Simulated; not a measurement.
A crystal relaxed with r2SCAN has space group P4/mmm (No. 123) and a = 4.021 Å, c = 5.692 Å.

```csv
atom,site,x,y,z
O,1a,0.0000,0.0000,0.0000
Xx,1b,0.0000,0.0000,0.5000
S,1d,0.5000,0.5000,0.5000
Xx,1c,0.5000,0.5000,0.0000
```

With r2SCAN the gap is 2.62 eV and direct, at Γ. HSE06 gives a direct gap of 3.41 eV at Γ. The PBE gap is direct at Γ: 2.20 eV. Meshes: r2SCAN 6×6×4, HSE06 4×4×4, PBE 6×6×4. r2SCAN's ε∞ is 4.1 along x and y, 4.0 along z.

**Question.** Which element is Xx?
A. Mg
B. Sr
C. Ba
D. Be

**Answer.** B. Xx is Sr: Sr₂SO as one 4-atom ordering (P4/mmm) on the rocksalt lattice. O is surrounded by 6 Sr at 2.84–2.85 Å; Sr is surrounded by 4 S at 2.84 Å and 2 O at 2.85 Å; S is surrounded by 6 Sr at 2.84–2.85 Å; Sr is surrounded by 4 O at 2.84 Å and 2 S at 2.85 Å.

No spin polarisation. The prototype was imposed, so other structures may be more stable.

The meshes of the hybrids are coarse, so their gaps aren't converged to the digits shown.

Timing: 7 timed runs behind this (inputs of 4 atoms) took 11 s to 3.8 min of wall time each (median 46 s), on 2 threads (processor not recorded). Of these: PBE band structure, 11 s; HSE06 single point, 3.6 min. This isn't a like-for-like benchmark. The program was a development build.
